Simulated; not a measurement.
A 5-atom cell of CaTiO3 built on the cubic perovskite structure (relaxed group Pm-3m) was relaxed with 3 functionals, cell and atoms free, the symmetry of the start kept (meshes: PBE 6×6×6, r2SCAN 6×6×6, PBEsol 6×6×6). No spin polarisation. The prototype was imposed, so other structures may be more stable.

The r2SCAN result:
```cif
data_structure
_symmetry_space_group_name_H-M 'P 1'
_symmetry_Int_Tables_number 1
_cell_length_a 3.8520
_cell_length_b 3.8520
_cell_length_c 3.8520
_cell_angle_alpha 90.000
_cell_angle_beta 90.000
_cell_angle_gamma 90.000
_cell_volume 57.16
loop_
_atom_site_label
_atom_site_type_symbol
_atom_site_fract_x
_atom_site_fract_y
_atom_site_fract_z
_atom_site_occupancy
Ca1 Ca 0.00000 0.00000 0.00000 1
Ti1 Ti 0.50000 0.50000 0.50000 1
O1 O 0.50000 0.00000 0.50000 1
O2 O 0.50000 0.50000 0.00000 1
O3 O 0.00000 0.50000 0.50000 1
```

The symmetry is Pm-3m (No. 221, cubic); conventional cell a = 3.852 Å, 11.43 Å³ an atom. Ca has 12 O at 2.72 Å; Ti has 6 O at 1.93 Å; O has 2 Ti at 1.93 Å and 4 Ca at 2.72 Å.

Question: Order the functionals by the relaxed volume, smallest first.
A. PBEsol
B. PBE
C. r2SCAN

Answer: A (11.33 Å³/atom), C (11.43 Å³/atom), B (11.70 Å³/atom).

Question: How does the cell change with PBE?

Answer: a = 3.882 Å; the volume differs by +2.4 % from r2SCAN's. Ca is surrounded by 12 O at 2.75 Å; Ti is surrounded by 6 O at 1.94 Å; O is surrounded by 2 Ti at 1.94 Å and 4 Ca at 2.75 Å.

Question: How does the cell change with PBEsol?

Answer: a = 3.841 Å; the volume differs by -0.9 % from r2SCAN's. Around Ca lie 12 O at 2.72 Å; around Ti lie 6 O at 1.92 Å; around O lie 2 Ti at 1.92 Å and 4 Ca at 2.72 Å.

Question: Held at the r2SCAN cell, what mean stress does PBE find, and does its sign point to its own minimum?

Answer: Yes. PBE +4.34 GPa, and its relaxed volume is +2.4 % from r2SCAN's. Compression counts positive, so a positive stress asks for a larger cell.

Wall-clock times with 5 atoms in the input: PBE band structure, 1.5 s; PBEsol relaxation, 4 s; PBE relaxation, 4.8 s; r2SCAN relaxation, 5.3 s. They ran on 2 threads of AMD EPYC 7R13 (Zen 3). Launch command: `dft run input.yaml --threads 2 --pin off --max-ram 20275MiB --backend cpu --events-out ev --progress --plain --runs-dir out`. Each time covers all that its run computed. The hosts were shared, so the times are rough. The program was a development build.
